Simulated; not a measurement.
Computed with DFT PBE, scalar-relativistic, plane waves, PAW. Settings: cutoff 420 eV, Γ-centred meshes spaced at most about 0.3 Å⁻¹, and about 0.25 Å⁻¹ or finer for metals (2π included), Gaussian smearing. No spin polarisation.

Each guess is relaxed in cell and atoms at zero pressure, on a coarse mesh first where it starts far from rest and then on a converged one. The steps can't lower the symmetry of the start, but it can rise. Energies are static (0 K, no zero-point motion).

Two unrelaxed guesses for Zr₂NbC₂:

Guess 1.

```
Zr Nb C
1.0
     3.98855    0.00000    0.00000
    -1.99428    3.45419    0.00000
     0.00000    0.00000    6.77970
Zr Nb C
2 1 2
Direct
  0.66667 0.33333 0.73834
  0.33333 0.66667 0.26166
  0.00000 0.00000 0.00000
  0.66667 0.33333 0.36835
  0.33333 0.66667 0.63165
```

Guess 2.

```
Zr Nb C
1.0
     3.81156    0.00000    0.00000
     0.00000    3.81156    0.00000
     0.00000    0.00000    5.03908
Zr Nb C
2 1 2
Cartesian
  1.9058 0.0000 2.5195
  0.0000 1.9058 2.5195
  0.0000 0.0000 0.0000
  1.9058 1.9058 3.6519
  1.9058 1.9058 1.3872
```

**Question.** Which guess leads to the lower structure, and by how much?

**Answer.** Guess 1 ends lower, by 0.99 eV/atom. Guess 1: P-3m1 at 18.7 Å³/atom → P-3m1 at 14.7 Å³/atom; Guess 2: P4/mmm at 14.6 Å³/atom → P4/mmm at 13.8 Å³/atom. Counting C atoms around Nb and Zr (those within 1.25 times the shortest such distance or 1.15 times the sum of covalent radii, 1.27 where that leaves under three), the end of guess 1 has Zr 3, Nb 6 and the end of guess 2 has Zr 4, Nb 8. The end of guess 2 holds C–C pairs (shortest 1.43 Å); in the end of guess 1 the shortest C–C distance is 3.19 Å. End of guess 1. Conventional cell: a = 3.292 Å, c = 7.850 Å. Around Zr lie 3 C at 2.25 Å and 3 Nb at 3.13 Å; Nb has 6 C at 2.29 Å and 6 Zr at 3.13 Å; C is surrounded by 3 Zr at 2.25 Å and 3 Nb at 2.29 Å. End of guess 2. Conventional cell: a = 3.769 Å, c = 4.869 Å. Zr has 4 C at 2.55 Å, 4 Zr at 2.66 Å and 4 Nb at 3.08 Å; Nb is surrounded by 8 C at 2.76 Å and 8 Zr at 3.08 Å; around C lie 1 C at 1.43 Å, 4 Zr at 2.55 Å and 4 Nb at 2.76 Å.

Ends held by symmetry can be saddle points.
